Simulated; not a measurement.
# Energy ranking of Nb2WSe5 structures

Method: DFT PBE, scalar-relativistic, plane waves, PAW. Settings: cutoff 420 eV, Γ-centred meshes spaced at most about 0.3 Å⁻¹, and about 0.25 Å⁻¹ or finer for metals (2π included), Gaussian smearing. No spin polarisation.

The zero of energy is the elements' standard structures at the same level; no fitted shifts are applied.

These are static total energies at zero pressure. The comparison covers the computed candidates alone. No dispersion correction is applied, so the spacing and binding between layers, chains or molecules are poorly described (P-6m2, Cmcm, P3m1), and this can change margins and order among such cells. Spin–orbit coupling, which can matter for W, is left out. The reference form of Se is held partly by dispersion forces, which this level lacks.

Invented guesses were relaxed alike, and ends that match in structure were merged. ΔE counts from the first row. Coordination counts Se atoms around Nb and W (those within 1.25 times the shortest such distance or 1.15 times the sum of covalent radii). The ends were matched against large subsets of the Crystallography Open Database and the Materials Project, so a missing match doesn't prove that a structure is unreported.

```csv
#,reached from,type and space group,atoms,Å³/atom,coordination,ΔE (meV/atom),gap on mesh (eV),in databases
1,a cell proposed by chemical analogy,P-6m2 (No. 187),8,22.8,"Nb 6, W 6",0,0.00,no match
2,a cell proposed by chemical analogy,Cmcm (No. 63),16,25.7,"Nb 6, W 4",117,0.00,no match
3,a cell proposed by chemical analogy,P3m1 (No. 156),8,23.3,"Nb 6, W 6",158,0.00,no match
```

The lowest: Space group P-6m2 (No. 187), hexagonal, a = 3.391 Å, c = 18.328 Å. Nb is surrounded by 6 Se at 2.60–2.63 Å; W is surrounded by 6 Se at 2.56 Å; Se on a site of symmetry 3m is surrounded by 3 W at 2.56 Å; around Se on a site of symmetry -6m2 lie 6 Nb at 2.63 Å; Se on a second site of symmetry 3m is surrounded by 3 Nb at 2.60 Å. Its energy over the elements is −0.75 eV/atom. Whether it is stable depends on the other phases of the system, which aren't compared here. An observed structure of this formula, if there is one, may be missing.

```
Nb W Se
1.0
     3.39123    0.00000    0.00000
    -1.69561    2.93689    0.00000
     0.00000    0.00000   18.32835
Nb W Se
2 1 5
Direct
  0.33333 0.66667 0.59620
  0.33333 0.66667 0.40380
  0.00000 0.00000 0.00000
  0.33333 0.66667 0.90982
  0.33333 0.66667 0.09019
  0.00000 0.00000 0.50000
  0.00000 0.00000 0.68935
  0.00000 0.00000 0.31065
```

The second: Space group Cmcm (No. 63), orthorhombic, a = 3.434 Å, b = 14.913 Å, c = 16.084 Å. Around Nb lie 6 Se at 2.60–2.83 Å and 2 W at 2.84 Å; W has 4 Se at 2.50–2.53 Å and 4 Nb at 2.84 Å; Se on a site of symmetry m has 1 W at 2.53 Å and 2 Nb at 2.60 Å; Se on a site of symmetry m2m is surrounded by 2 W at 2.50 Å and 2 Nb at 2.83 Å; 1 more site not described. Counting Se atoms around Nb and W, the first has Nb 6, W 6 and the second has Nb 6, W 4. Cells relaxed within their symmetry can be saddle points.

```cif
data_structure
_symmetry_space_group_name_H-M 'P 1'
_symmetry_Int_Tables_number 1
_cell_length_a 7.6515
_cell_length_b 7.6515
_cell_length_c 16.0838
_cell_angle_alpha 90.000
_cell_angle_beta 90.000
_cell_angle_gamma 154.068
_cell_volume 411.78
loop_
_atom_site_label
_atom_site_type_symbol
_atom_site_fract_x
_atom_site_fract_y
_atom_site_fract_z
_atom_site_occupancy
Nb1 Nb 0.23045 0.76955 0.10956 1
Nb2 Nb 0.23045 0.76955 0.39044 1
Nb3 Nb 0.76955 0.23045 0.60956 1
Nb4 Nb 0.76955 0.23045 0.89044 1
W1 W 0.72307 0.27693 0.25000 1
W2 W 0.27693 0.72307 0.75000 1
Se1 Se 0.60296 0.39704 0.13885 1
Se2 Se 0.60296 0.39704 0.36115 1
Se3 Se 0.34500 0.65500 0.25000 1
Se4 Se 0.84528 0.15472 0.45837 1
Se5 Se 0.84528 0.15472 0.04163 1
Se6 Se 0.39704 0.60296 0.63885 1
Se7 Se 0.39704 0.60296 0.86115 1
Se8 Se 0.65500 0.34500 0.75000 1
Se9 Se 0.15472 0.84528 0.54163 1
Se10 Se 0.15472 0.84528 0.95837 1
```

Some structure types and database cells were kept out of the candidates from the start, so a known form may be missing.
